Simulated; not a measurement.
A 6-atom cell of SnGeO4 built on the rutile structure (relaxed group Cmmm) at its r2SCAN geometry, run at 2 levels of theory. These are computed values for a spin-unpolarised cell that may be hypothetical; none is a measurement.

The r2SCAN input:
```yaml
crystal:
  lattice:
    - [3.2140182987, -3.2720204651, 0.0]
    - [3.2140182987, 3.2720204651, 0.0]
    - [0.0, 0.0, 3.0432914413]
  atoms:
    - { symbol: Ge, position: [0.5, 0.5, 0.5] }
    - { symbol: Sn, position: [0.0, 0.0, 0.0] }
    - { symbol: O, position: [0.2084516645, 0.2084516645, 0.5] }
    - { symbol: O, position: [0.7915483355, 0.7915483355, 0.5] }
    - { symbol: O, position: [0.6833724343, 0.3166275657, 0.0] }
    - { symbol: O, position: [0.3166275657, 0.6833724343, 0.0] }
kpoints:
  mp_grid: { grid: [6, 6, 8] }
  band_path:
    path:
      - [0.0, 0.0, 0.0]
      - [-0.5, 0.5, 0.0]
      - [-0.4912152028, 0.5087847972, 0.0]
      - [0.4912152028, 0.4912152028, 0.0]
      - [0.0, 0.0, 0.5]
      - [0.4912152028, 0.4912152028, 0.5]
      - [-0.4912152028, 0.5087847972, 0.5]
      - [-0.5, 0.5, 0.5]
      - [0.0, 0.5, 0.0]
    npoints: 1
hamiltonian:
  xc: r2scan
scf:
  occupations: { method: fixed }
  n_extra_bands: 5
output:
  forces: true
  stress: true
  eigenvalues: true
```

Main results, then, where recorded, the levels near the gap in eV from the Fermi energy (columns number the bands from 0), one row a point of the path (Γ, Y, C₀, Σ₀, Z, A₀, E₀, T, S):
```
Crystal: 6 atoms, lattice volume = 64.009 Å³
Symmetry: 8 space group operations
Space group: Cmmm (ITA 65)
```
```
Basis set: ecut = 500 eV, 1627 PW (Γ)
Bands: 31, of which v1, the nominal top of the filled ones, is band 26 counted from 1 (25 counted from 0)
k-points: 65 of 288
Free energy (F): -12616.233248 eV
Fermi energy:    9.426075 eV
--- Forces (eV/Å), atoms counted from 1 ---
  atom   1  Ge      0.00000      0.00000      0.00000
  atom   2  Sn      0.00000      0.00000      0.00000
  atom   3  O       0.00014      0.00000      0.00000
  atom   4  O     -0.00014      0.00000      0.00000
  atom   5  O       0.00000      0.00003      0.00000
  atom   6  O       0.00000    -0.00003      0.00000
--- Stress (GPa, compression-positive) ---
        0.019754       0.000000       0.000000
        0.000000       0.015739       0.000000
        0.000000       0.000000       0.023382
  P = ⅓ Tr σ = 0.0196 GPa (0.196 kbar)
```
```tsv
band_22	band_23	band_24	band_25	band_26	band_27	band_28
-1.512	-0.823	-0.783	0.000	1.834	6.552	6.711
-1.817	-1.631	-1.604	-0.820	5.044	5.791	8.245
-1.817	-1.630	-1.602	-0.819	5.045	5.789	8.245
-1.817	-1.630	-1.602	-0.819	5.045	5.789	8.245
-2.330	-1.711	-1.646	-1.415	6.705	6.995	9.965
-1.354	-1.214	-0.987	-0.773	4.958	5.581	9.854
-1.354	-1.214	-0.987	-0.773	4.958	5.581	9.854
-1.354	-1.214	-0.986	-0.773	4.956	5.580	9.852
-1.695	-1.243	-0.658	-0.657	4.882	5.310	7.870
```

The r2SCAN gap is direct at Γ: 1.83 eV.

HSE06. Against the first input these blocks differ (the band path and keys that only write files left aside):
```yaml
kpoints:
  mp_grid: { grid: [4, 4, 6] }
hamiltonian:
  xc: hse06
```

```
Basis set: ecut = 420 eV, 1227 PW (Γ)
Bands: 31, of which v1, the nominal top of the filled ones, is band 26 counted from 1 (25 counted from 0)
k-points: 28 of 96
Exchange kernel: α = 0.2500, screened, ω = 0.2079 Å⁻¹, Wigner–Seitz truncation, v(0) = 1043.0463 eV·Å³, q-mesh 4×4×6
hybrid outer 1: dexx = +2.593e-2 eV, tail = 1.26e-4 eV
hybrid outer 2: dexx = +1.184e-6 eV, tail = 3.73e-8 eV, Δε = 4.74e-3 eV, ΔF = 4.79e-3 eV/Å
Free energy (F): -12592.758207 eV
Fermi energy:    8.513549 eV
--- Forces (eV/Å), atoms counted from 1 ---
  atom   1  Ge      0.00000      0.00000      0.00000
  atom   2  Sn      0.00000      0.00000      0.00000
  atom   3  O     -0.09975      0.00000      0.00000
  atom   4  O       0.09975      0.00000      0.00000
  atom   5  O       0.00000      0.04197      0.00000
  atom   6  O       0.00000    -0.04197      0.00000
--- Stress (GPa, compression-positive) ---
       -1.166549       0.000000       0.000000
        0.000000      -1.071193       0.000000
        0.000000       0.000000      -2.059165
  P = ⅓ Tr σ = -1.4323 GPa (-14.323 kbar)
```
```tsv
band_22	band_23	band_24	band_25	band_26	band_27	band_28
-1.375	-0.744	-0.730	0.000	2.971	7.700	8.033
-1.703	-1.608	-1.472	-0.868	6.348	7.110	9.480
-1.702	-1.608	-1.470	-0.867	6.350	7.107	9.479
-1.702	-1.608	-1.470	-0.867	6.350	7.107	9.479
-2.422	-1.800	-1.713	-1.494	8.105	8.339	11.195
-1.405	-1.186	-0.990	-0.823	6.175	6.790	11.028
-1.405	-1.186	-0.990	-0.823	6.175	6.790	11.028
-1.405	-1.186	-0.989	-0.823	6.173	6.789	11.026
-1.482	-1.071	-0.653	-0.589	6.164	6.554	9.087
```

The HSE06 gap is direct at Γ: 2.97 eV. The mean pressure at these positions is -1.4 GPa, compression counted positive. (The program warns that its thresholds are loose for a hybrid's stress.)

The hybrids run on coarser meshes, which limits their stresses and small splittings of levels.

Totals of different functionals can't be compared.

No spin-orbit coupling is included; it can move band edges with weight on the heavy atoms by tenths of an eV.

The meshes of the hybrids are coarse, so their gaps aren't converged to the digits shown.

Timing: 5 timed runs behind this (inputs of 6 atoms) took 6.2 to 45 s of wall time each (median 23 s), on 2 threads of AMD EPYC 7R13 (Zen 3), plus one NVIDIA H100 GPU for one of the runs. Of these: r2SCAN single point, 8.1 s on 2 threads; HSE06 single point, 38 s on one NVIDIA H100 GPU, with 2 threads; r2SCAN relaxation, 45 s on 2 threads. Launch command of the longest: `dft run input.yaml --threads 2 --pin off --max-ram 29491MiB --backend cpu --events-out ev --progress --plain --runs-dir out`. The times give a sense of scale, and aren't a controlled comparison. The hosts were shared, and the program was a development build.
